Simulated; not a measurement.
**WO₂: Electric field gradients**

The cell is a measured structure from the Crystallography Open Database (COD) whose atoms were relaxed with PBE, the cell held.

```cif
data_WO2
_symmetry_space_group_name_H-M 'P2_1/c'
_symmetry_Int_Tables_number 14
_cell_length_a 5.5635
_cell_length_b 4.8986
_cell_length_c 5.6644
_cell_angle_alpha 90.000
_cell_angle_beta 120.444
_cell_angle_gamma 90.000
loop_
_atom_site_label
_atom_site_type_symbol
_atom_site_symmetry_multiplicity
_atom_site_Wyckoff_symbol
_atom_site_fract_x
_atom_site_fract_y
_atom_site_fract_z
W W 4 e 0.7696 0.0066 0.7840
O5 O 4 e 0.8865 0.7800 0.1216
O9 O 4 e 0.6094 0.3017 0.9069
```

One atom of each set is listed.

The numbers come from a DFT calculation (r2SCAN, plane waves and PAW, scalar-relativistic, collinear spin, 500 eV cutoff, Γ-centred 8×8×8 k-points, Fermi–Dirac smearing 0.05 eV). Start moments as typed (μB): 2 on each W, none on the rest.

Conventions: |V_zz| ≥ |V_yy| ≥ |V_xx|, η = (V_xx − V_yy)/V_zz, C_Q = eQV_zz/h.

¹⁷O: I = 5/2, Q = -25.58 mb. Quadrupole moments are those of Pyykkö's year-2017 table.

Problem. What field gradients does the calculation give at each kind of site?

Solution. 

```
site  atoms                             first shell  V_zz (10²¹ V/m²)     η  C_Q (MHz)
   W      4                      6 O at 1.96–2.08 Å             -8.55  0.84          –
  O5      4  3 W at 1.96–2.01 Å; also 1 W at 3.20 Å              3.34  0.69      -2.07
  O9      4  3 W at 2.00–2.08 Å; also 1 W at 3.34 Å             -2.83  0.75       1.75
```

W has no stable isotope with a ground-state quadrupole moment in the table, so no C_Q is given.

The largest force is 0.6 eV/Å, so the atoms aren't at the calculated equilibrium and relaxing them would move these values. The program didn't check the stability of this electronic state in full, so a lower one may lie near. With no gap above 0.1 eV, as in a metal, the gradients converge slowly in k; expect changes of a tenth or more on a denser mesh. Without spin–orbit coupling the gradients at and beside W can be off by some per cent, at some sites by more. The start moments die out, and the run ends without spin.

The run took 4.1 min of wall time (15 min of CPU time) and 2.8 GiB at its peak, on 4 threads of Intel Xeon Platinum 8259CL CPU @ 2.50GHz (Skylake/Cascade Lake) (x86_64; 16 cores open to the job, memory cap 8.0 GiB, no GPU), a shared host with a load of 0.6 a core.
